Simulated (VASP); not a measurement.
Here is a VASP 6.6.1 calculation.

The input INCAR:

```
SYSTEM = EuO
PREC     = Accurate       ! precision mode
ENCUT    = 520            ! plane-wave cutoff, eV
EDIFF    = 1E-6           ! SCF threshold, eV
ISMEAR   = 0              ! smearing method
SIGMA    = 0.05           ! smearing width, eV
LREAL    = .FALSE.        ! projectors in reciprocal space
LASPH    = .TRUE.         ! aspherical terms in the spheres
NELM     = 150            ! most SCF steps
ALGO     = Normal         ! electronic algorithm
ISIF     = 2              ! what is computed and relaxed
LWAVE    = .FALSE.        ! write WAVECAR
LCHARG   = .TRUE.         ! write CHGCAR
ISPIN    = 2              ! spin polarisation
MAGMOM   = 7.27 -0.09     ! initial moments
LORBIT   = 11             ! projections on sites
LMAXMIX  = 6              ! l up to which the mixer works
LDAU     = .TRUE.         ! DFT+U
LDAUTYPE = 1            
LDAUL    = 3 -1           ! shell
LDAUU    = 4 0            ! U, eV
LDAUJ    = 0.9 0        
LDAUPRINT= 1            
GGA      = PE             ! functional
LELF     = .TRUE.         ! ELF
LVHAR    = .TRUE.       
NBANDS   = 22             ! bands
```

The input KPOINTS:

```
regular mesh
0
G
  6 6 6
  0 0 0
```

File POSCAR:

```
EuO
1.0
    0.0000000000      2.8079997800      2.8079997800
    2.8079997800      0.0000000000      2.8079997800
    2.8079997800      2.8079997800      0.0000000000
Eu O
1 1
Direct
    0.0000000000      0.0000000000      0.0000000000
    0.2500000000      0.2500000000      0.2500000000
```

Potentials or basis: VASP PAW PBE potentials, release 64 (Eu, O).

Command:

```bash
$ cat potpaw_PBE.64/Eu/POTCAR potpaw_PBE.64/O/POTCAR > POTCAR
$ mpirun -np 1 vasp_std > vasp.out
```

(1) Predict the net moment.

(2) What does it give for the pressure?

(3) What does it give for the site moments?

(4) Predict the band gap on the k mesh.

## Answers

(1) 6.99 μB per cell.

(2) -3.6 GPa.

(3) Eu +6.62; O -0.08 μB.

(4) none (metal or under the smearing width).

Caveat: spin-orbit coupling is left out, which moves the levels of the heavy elements; a cell with one magnetic atom can't hold antiferromagnetic order, which such compounds often take.

Time and hardware: the PBE+U single point behind this (2 atoms in its input) took 48 s (wall time) on one MPI rank of Intel Xeon Platinum 8488C (Sapphire Rapids). The host was shared, so the time is rough.
